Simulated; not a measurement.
Level of theory: DFT PBE, scalar-relativistic, plane waves, PAW. All cells share a 420 eV cutoff and Γ-centred k meshes spaced at most about 0.3 Å⁻¹ (about 0.25 or finer for metals, 2π included). No spin polarisation.

Temperature and zero-point effects are left out.

Question: Order these relaxed structures of CsGe3Cl by energy, lowest first, with the energy over the lowest of them.
A.

```cif
data_structure
_symmetry_space_group_name_H-M 'R-3m:H'
_symmetry_Int_Tables_number 166
_cell_length_a 5.7276
_cell_length_b 5.7276
_cell_length_c 21.2246
_cell_angle_alpha 90.000
_cell_angle_beta 90.000
_cell_angle_gamma 120.000
_cell_volume 603.00
loop_
_atom_site_label
_atom_site_type_symbol
_atom_site_symmetry_multiplicity
_atom_site_Wyckoff_symbol
_atom_site_fract_x
_atom_site_fract_y
_atom_site_fract_z
_atom_site_occupancy
Cs1 Cs 3 b 0.66667 0.33333 0.83333 1
Ge1 Ge 9 e 0.50000 0.00000 0.00000 1
Cl1 Cl 3 a 0.00000 0.00000 0.00000 1
```

B.

```cif
data_structure
_symmetry_space_group_name_H-M 'Pm-3m'
_symmetry_Int_Tables_number 221
_cell_length_a 5.3449
_cell_length_b 5.3449
_cell_length_c 5.3449
_cell_angle_alpha 90.000
_cell_angle_beta 90.000
_cell_angle_gamma 90.000
_cell_volume 152.69
loop_
_atom_site_label
_atom_site_type_symbol
_atom_site_symmetry_multiplicity
_atom_site_Wyckoff_symbol
_atom_site_fract_x
_atom_site_fract_y
_atom_site_fract_z
_atom_site_occupancy
Cs1 Cs 1 a 0.00000 0.00000 0.00000 1
Ge1 Ge 3 c 0.00000 0.50000 0.50000 1
Cl1 Cl 1 b 0.50000 0.50000 0.50000 1
```

Answer: A (0 meV/atom), B (422 meV/atom). Forms: A R-3m; B antiperovskite type, Pm-3m. Counting Cs or Ge atoms around Cl (for each partner element, those within 1.25 times its shortest distance or 1.15 times the sum of covalent radii, where it is the nearest in units of that sum or under 1.3; the shortest distance is added where it exceeds 1.18 times the sum of covalent radii): A has Cl 6 from 2.9 Å; B has Cl 6 from 2.7 Å. Both come from invented guesses. The lowest form computed isn't among them: it has space group P4mm (No. 99), 29.3 Å³/atom and lies 0.48 eV/atom below the best shown. Even the lowest of the cells shown lies +0.14 eV/atom against the elements.

Cells relaxed within their symmetry can be saddle points. Some types were kept out of the candidates beforehand, so the set may lack a known form.
